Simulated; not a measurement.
Geometry optimisation: input, command and trajectory.

```yaml
crystal:
  lattice:
    - [4.9285866325, 0.0, 0.0]
    - [0.0, 4.9285866325, 0.0]
    - [0.0, 0.0, 7.9127929062]
  atoms:
    - { symbol: Ta, position: [0.0, 0.0, 0.0], spin: 2.65 }
    - { symbol: Bi, position: [0.0, 0.0, 0.5] }
    - { symbol: Br, position: [0.5, 0.5, 0.0], spin: -0.13 }
    - { symbol: Br, position: [0.5, 0.0, 0.30735] }
    - { symbol: Br, position: [0.0, 0.5, 0.30735] }
    - { symbol: Br, position: [0.5, 0.0, 0.69265] }
    - { symbol: Br, position: [0.0, 0.5, 0.69265] }
basis:
  ecutwfc: 420
kpoints:
  mp_grid: { grid: [4, 4, 2] }
hamiltonian:
  xc: pbe
scf:
  occupations: { method: gaussian, width: 0.1 }
  lower_state_search: "off"
output:
  forces: true
  stress: true
  eigenvalues: true
  populations: true
magnetization:
  spin_polarized: true
relax:
  adjacent_minimum: "off"
  f_tol: 0.04
  max_steps: 70
  cell: { stress_tol: 0.4 }
```

```bash
dft run input.yaml --threads 1 --pin off --max-ram 2560MiB --backend cpu --events-out ev --progress --plain --runs-dir out
```

Computed with DFT PBE, scalar-relativistic, plane waves, PAW.

Of 5 frames 4 are shown, positions in Å and forces in eV/Å; the SCF threshold varies from step to step. Steps run on the plane waves of an earlier cell, with a Pulay correction in the pressure. The basis is chosen afresh for the last frame, the zero of the energies, and at times for earlier ones too; energy and pressure can step there, also at an unchanged geometry. Where two frames share a geometry here, they differ by under 2 meV/atom and 0.3 GPa.

```xyz
7
Lattice="4.9286 0.0000 0.0000 0.0000 4.9286 0.0000 0.0000 0.0000 7.9128" Properties=species:S:1:pos:R:3:forces:R:3 pbc="T T T" step=1 free_energy_over_end_meV_per_atom=117.16 pressure_GPa=2.96
Ta    0.0000    0.0000    0.0000    0.0000    0.0000    0.0000
Bi    0.0000    0.0000    3.9564    0.0000    0.0000    0.0000
Br    2.4643    2.4643    0.0000    0.0000    0.0000    0.0000
Br    2.4643    0.0000    2.4320    0.0000    0.0000   -1.5612
Br    0.0000    2.4643    2.4320    0.0000    0.0000   -1.5612
Br    2.4643    0.0000    5.4808    0.0000    0.0000    1.5612
Br    0.0000    2.4643    5.4808    0.0000    0.0000    1.5612
7
Lattice="4.9233 0.0000 0.0000 0.0000 4.9233 0.0000 0.0000 0.0000 8.2002" Properties=species:S:1:pos:R:3:forces:R:3 pbc="T T T" step=2 free_energy_over_end_meV_per_atom=8.23 pressure_GPa=-1.05
Ta    0.0000    0.0000    0.0000    0.0000    0.0000    0.0000
Bi    0.0000    0.0000    4.1001    0.0000    0.0000    0.0000
Br    2.4616    2.4616    0.0000    0.0000    0.0000    0.0000
Br    2.4616    0.0000    2.3193    0.0000    0.0000   -0.1696
Br    0.0000    2.4616    2.3193    0.0000    0.0000   -0.1696
Br    2.4616    0.0000    5.8809    0.0000    0.0000    0.1696
Br    0.0000    2.4616    5.8809    0.0000    0.0000    0.1696
7
Lattice="4.8579 0.0000 0.0000 0.0000 4.8579 0.0000 0.0000 0.0000 8.2437" Properties=species:S:1:pos:R:3:forces:R:3 pbc="T T T" step=3 free_energy_over_end_meV_per_atom=0.99 pressure_GPa=-0.41
Ta    0.0000    0.0000    0.0000    0.0000    0.0000    0.0000
Bi    0.0000    0.0000    4.1219    0.0000    0.0000    0.0000
Br    2.4289    2.4289    0.0000    0.0000    0.0000    0.0000
Br    2.4289    0.0000    2.2993    0.0000    0.0000   -0.0528
Br    0.0000    2.4289    2.2993    0.0000    0.0000   -0.0528
Br    2.4289    0.0000    5.9444    0.0000    0.0000    0.0528
Br    0.0000    2.4289    5.9444    0.0000    0.0000    0.0528
7
Lattice="4.8242 0.0000 0.0000 0.0000 4.8242 0.0000 0.0000 0.0000 8.2554" Properties=species:S:1:pos:R:3:forces:R:3 pbc="T T T" step=5 free_energy_over_end_meV_per_atom=0.00 pressure_GPa=0.00
Ta    0.0000    0.0000    0.0000    0.0000    0.0000    0.0000
Bi    0.0000    0.0000    4.1277    0.0000    0.0000    0.0000
Br    2.4121    2.4121    0.0000    0.0000    0.0000    0.0000
Br    2.4121    0.0000    2.2860    0.0000    0.0000   -0.0064
Br    0.0000    2.4121    2.2860    0.0000    0.0000   -0.0064
Br    2.4121    0.0000    5.9694    0.0000    0.0000    0.0064
Br    0.0000    2.4121    5.9694    0.0000    0.0000    0.0064
```

The start puts this composition into another compound's structure type, which needn't suit it. At the end the space group is P4/mmm (tolerance 0.05 Å).

The run took 69 s on 1 thread of Arm Neoverse V1 (shared host), peak memory 0.55 GiB.

The k mesh is coarse. Spin-orbit coupling is left out, which matters for the bands of heavy elements.